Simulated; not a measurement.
input.yaml

```yaml
crystal:
  lattice:
    - [4.3408373927, 0.0, 0.0]
    - [0.0, 4.3408373927, 0.0]
    - [0.0, 0.0, 4.3408373927]
  atoms:
    - { symbol: Co, position: [0.0, 0.0, 1.0] }
    - { symbol: Co, position: [0.5, 0.5, 0.5] }
    - { symbol: Co, position: [0.25, 1.0, 0.5] }
    - { symbol: Co, position: [0.75, 0.0, 0.5] }
    - { symbol: Co, position: [0.5, 0.25, 0.0] }
    - { symbol: Co, position: [0.5, 0.75, 1.0] }
    - { symbol: Co, position: [1.0, 0.5, 0.25] }
    - { symbol: Co, position: [1.0, 0.5, 0.75] }
hamiltonian:
  xc: r2scan
  pseudopotentials:
    kind: paw
    paw:
      Co: "pseudopotentials/Co.paw"
basis:
  ecutwfc: 500
  fft_grid_basis: typed
kpoints:
  mp_grid: { grid: [8, 8, 8], shift: [0, 0, 0] }
magnetization:
  spin_polarized: false
scf:
  occupations: { method: fermi_dirac, width: 0.1 }
```

Terminal output

```
Engine: dft, x86_64-unknown-linux-gnu
Pseudopotentials: kind: paw
Pseudopotential: Co, paw, valence charge 17, recommended cutoff 500 eV (meta_gga) 
Functional definition: r2SCAN
  parameter k0 = 0.174
  parameter k1 = 0.065
  parameter a1 = 4.9479
  exchange = r2scan_x(k0 = k0, k1 = k1, a1 = a1)
  correlation = r2scan_c
Crystal: 8 atoms, lattice volume = 81.794 Å³
Basis set: ecut = 500 eV, 2103 PW (Γ), exchange–correlation on 128×128×128 points (64 copies of the dense FFT grid, shifted against one another)
Bands: 82, of which v1, the nominal top of the filled ones, is band 68 counted from 1 (67 counted from 0)
Symmetry: 48 space group operations
Space group: Pm-3n (ITA 223), of the structure as read, at distance tolerance 4.3e-5 Å
k-points: 35 of 512
Non-local potential: Co, projectors of the file, l = 0: 3, l = 1: 2, l = 2: 3, l = 3: 1
PAW form: soft (Blöchl's): semilocal exchange-correlation on the pseudo side does not see the compensation charge
PAW frozen core: Co, regenerated for the run's functional (the file was generated under x = pbe(κ = 0.804, μ = 0.2195149727645171), c = pbe(β = 0.06672455060314922))
PAW one-centre angular grid: Co, 590 points (default); XC on 160 Gauss nodes
Initial density: superposition of atomic densities (neutral atoms: chi_scale 0, normalization atom), corrected by the library's trained network
Initial wavefunctions: pseudopotential atomic-orbital guess
Functional: x = r2scan, c = r2scan; τ floored in thin density (d = 2e-4 eV/Å³)
SCF iter   1: F=—  HF=-41046.695854 eV  |F-HF|=—  |Δ(HF+E_count)|=         —  Δρ=1.79e-2  dr2=8.37e-2  dr2_τ=2.19e-1  ethr=1.77e-3  ⟨swp⟩=5.3  Hψ=8586  notcnv=0  defer=29
SCF iter   2: F=—  HF=-41047.062216 eV  |F-HF|=—  |Δ(HF+E_count)|=   3.66e-1  Δρ=1.32e-2  dr2=9.45e-2  dr2_τ=3.13e-3  ethr=6.16e-5  ⟨swp⟩=2.0  Hψ=5875  notcnv=0  defer=39
SCF iter   3: F=—  HF=-41047.126382 eV  |F-HF|=—  |Δ(HF+E_count)|=   6.42e-2  Δρ=6.36e-2  dr2=2.65e0  dr2_τ=2.68e-2  ethr=6.16e-5  ⟨swp⟩=2.0  Hψ=5454  notcnv=0  defer=39  recentre
SCF iter   4: F=—  HF=-41047.057951 eV  |F-HF|=—  |Δ(HF+E_count)|=   6.84e-2  Δρ=9.72e-3  dr2=5.74e-2  dr2_τ=1.16e-3  ethr=6.16e-5  ⟨swp⟩=2.0  Hψ=4470  notcnv=0  defer=39
SCF iter   5: F=—  HF=-41047.056145 eV  |F-HF|=—  |Δ(HF+E_count)|=   1.81e-3  Δρ=1.42e-3  dr2=9.78e-4  dr2_τ=1.01e-4  ethr=4.22e-5  ⟨swp⟩=1.6  Hψ=3029  notcnv=0  defer=39
SCF iter   6: F=—  HF=-41047.056361 eV  |F-HF|=—  |Δ(HF+E_count)|=   2.16e-4  Δρ=7.62e-4  dr2=1.41e-4  dr2_τ=1.25e-5  ethr=7.19e-7  ⟨swp⟩=2.0  Hψ=4118  notcnv=0  defer=39
SCF iter   7: F=—  HF=-41047.056718 eV  |F-HF|=—  |Δ(HF+E_count)|=   3.56e-4  Δρ=8.74e-4  dr2=4.49e-4  dr2_τ=1.05e-5  ethr=1.04e-7  ⟨swp⟩=2.0  Hψ=5342  notcnv=0  defer=39
SCF iter   8: F=—  HF=-41047.056716 eV  |F-HF|=—  |Δ(HF+E_count)|=   1.47e-6  Δρ=3.82e-4  dr2=1.02e-4  dr2_τ=4.40e-7  ethr=1.04e-7  ⟨swp⟩=2.1  Hψ=3881  notcnv=0  defer=39
SCF iter   9: F=—  HF=-41047.056721 eV  |F-HF|=—  |Δ(HF+E_count)|=   4.36e-6  Δρ=1.08e-4  dr2=7.94e-6  dr2_τ=7.54e-7  ethr=7.48e-8  ⟨swp⟩=1.0  Hψ=2845  notcnv=0  defer=39
SCF iter  10: F=—  HF=-41047.056720 eV  |F-HF|=—  |Δ(HF+E_count)|=   2.14e-7  Δρ=6.51e-5  dr2=2.69e-6  dr2_τ=9.22e-9  ethr=5.84e-9  ⟨swp⟩=1.0  Hψ=2831  notcnv=0  defer=39
SCF iter  11: F=—  HF=-41047.056720 eV  |F-HF|=—  |Δ(HF+E_count)|=   6.34e-8  Δρ=2.83e-5  dr2=4.90e-7  dr2_τ=3.95e-8  ethr=1.98e-9  ⟨swp⟩=1.0  Hψ=2831  notcnv=0  defer=39
SCF iter  12: F=-41047.056720 eV  HF=-41047.056720 eV  |F-HF|=1.32e-8  |Δ(HF+E_count)|=   1.42e-8  Δρ=4.89e-6  dr2=1.28e-8  dr2_τ=2.12e-9  ethr=7.35e-11  ⟨swp⟩=1.4  Hψ=5948  notcnv=0
SCF 1 converged in 12 iterations: F = -41047.056720 eV  dr2 = 1.28e-8
SCF converged after 12 iterations
Free energy (F): -41047.056720 eV
Harris-Foulkes:  -41047.056720 eV  (|F-HF|=1.32e-8)
Internal energy: -41046.299500 eV  (E = F + TS)
E sigma→0 (E₀):  -41046.678110 eV
Entropy (-TS):   -0.757221 eV (-94.653 meV/atom)
Fermi energy:    19.831100 eV
--- Per-component energies (eV) ---
  E_band       = -1964.118515
  E_kinetic    = 3655.499379
  E_local      = -22112.107800  (includes V_loc(G=0)·N_el)
  E_nonlocal   = 3654.511292
  E_hartree    = 9318.468058
  E_xc         = -1265.444720
  E_vxc        = -1845.770148  (∫ρ·V_xc dr)
  E_paw        = -12193.513841  (= ΣΔE_a)
  E_vpaw       = -4071.144420  (= ΣTr[D̂ρ^β])
  E_aug_tail   = 0.000262  (compensation charges beyond the density's cutoff)
  E_vtau       = 117.951688  (kinetic-family band-sum trace: ∫τ·v_τ [+ j·A + Jᵃ·Aᵃ] dr)
  E_ewald      = -22101.350481
  E_core_change = -2.361650  (= ΣΔE_core)
  E_smearing   = -0.757221  (= −TS)
  E_closure    = -0.000000  (closes the sum)
  Σ components = -41047.056720   (vs F -41047.056720, Δ=0.00e0)
```

The run behind this (8 atoms in its input) needed 25 s of wall time on 2 threads (processor not recorded). The program was a development build.
